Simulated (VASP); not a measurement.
Set up this calculation in VASP 6.6.1, as the native input.

- Task: single point
- Functional: PBE
- Potentials or basis: VASP PAW PBE potentials, release 64 (Sb, Zn)
- Cutoff: 520 eV
- k mesh: 6 × 6 × 6
- Occupations: fermi-dirac, width 0.0585 eV
- Spin: no spin polarisation
- Dipole correction: no
- Further INCAR settings: ALGO = Normal; EDIFF = 1e-07; NBANDS = 16

The structure of ZnSb lies in POSCAR:

```
ZnSb
1.0
    0.0000000000      2.8237300000      2.8237300000
    2.8237300000      0.0000000000      2.8237300000
    2.8237300000      2.8237300000      0.0000000000
Sb Zn
1 1
Direct
    0.0000000000      0.0000000000      0.0000000000
    0.5000000000      0.5000000000      0.5000000000
```

The cell was built by a generator and needn't be a form met in nature.

These files were run (other wordings do the same):

INCAR

```
  PREC = Accurate
  ENCUT = 520
  EDIFF = 1E-7
  ISMEAR = -1
  SIGMA = 0.0585
  LREAL = False
  LASPH = True
  NELM = 80
  ALGO = Normal
  ISIF = 2
  LWAVE = False
  LCHARG = False
  GGA = PE
  NBANDS = 16
```

KPOINTS

```
regular mesh
0
Gamma
  6 6 6
```

Potentials or basis: VASP PAW PBE potentials, release 64 (Sb, Zn).

Launch:

```console
$ cat potpaw_PBE.64/Sb/POTCAR potpaw_PBE.64/Zn/POTCAR > POTCAR
$ mpirun -np 1 vasp_std > vasp.out
```

Results of the run:

The pressure is 1.0 GPa and the band gap on the k mesh is none (metal or under the smearing width).

It took 19 s on 1 thread of Intel(R) Xeon(R) Platinum 8259CL CPU @ 2.50GHz (Skylake/Cascade Lake), with other jobs on the host, peak memory 0.17 GiB.
